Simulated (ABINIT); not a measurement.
Wanted: the native input for an ABINIT 10.8.3 (patched build) run.

* Task: equation of state
* Functional: PBE
* Potentials or basis: JTH PAW PBE v2.0
* Cutoff: 408 eV
* k mesh: 8 × 8 × 8
* Occupations: fermi-dirac, width 0.05 eV
* Spin: no spin polarisation
* Fine-grid cutoff: 816.342 eV

MoAs2:

```xyz
3
Lattice="0.0000 3.0672 3.0672 3.0672 0.0000 3.0672 3.0672 3.0672 0.0000" Properties=species:S:1:pos:R:3 pbc="T T T"
Mo    0.0000    0.0000    0.0000
As    1.5336    1.5336    1.5336
As    4.6008    4.6008    4.6008
```

The cell was built by a generator and needn't be a form met in nature.

The input as run:

run.abi

```
# Datasets: one volume each
ndtset 7
getwfk -1
scalecart1 3*0.9795861087
scalecart2 3*0.9864848297
scalecart3 3*0.9932883884
scalecart4 3*1.0000000000
scalecart5 3*1.0066227096
scalecart6 3*1.0131594038
scalecart7 3*1.0196128224

# Pseudopotentials
pp_dirpath "./"
pseudos "Mo.GGA_PBE-JTH.xml, As.GGA_PBE-JTH.xml"

# Structure
acell 3*1.0
rprim
     0.0000000000     5.7962246612     5.7962246612
     5.7962246612     0.0000000000     5.7962246612
     5.7962246612     5.7962246612     0.0000000000
ntypat 2
znucl 42 33
natom 3
typat 1 2 2
xred
     0.0000000000     0.0000000000     0.0000000000
     0.2500000000     0.2500000000     0.2500000000
     0.7500000000     0.7500000000     0.7500000000

# Plane-wave basis
ecut 15.0
pawecutdg 30.0
pawxcdev 0

# k points
kptopt 1
ngkpt 8 8 8
nshiftk 1
shiftk 0.0 0.0 0.0

# Exchange and correlation
ixc 11

# Bands and occupations
nband 27
occopt 3
tsmear 0.05 eV

# SCF cycle
nstep 100
tolvrs 1.0e-9

# Output
iomode 3
prtwf 1
prtden 0
prteig 0
prtebands 0
enunit 1
```

Potentials or basis: JTH PAW PBE v2.0.

Launch:

```sh
$ abinit run.abi > log 2>&1
```

Results of the run:

```yaml
Equilibrium_volume: 19.25 Å³/atom
Bulk_modulus: 116 GPa
Pressure_derivative_of_the_bulk_modulus: 4.4
```

Caveat: pressures at fixed basis lie under the slope of the energies.

Wall time 3.4 min on 1 thread of Arm Neoverse V2, on a shared host, peak memory 0.16 GiB.
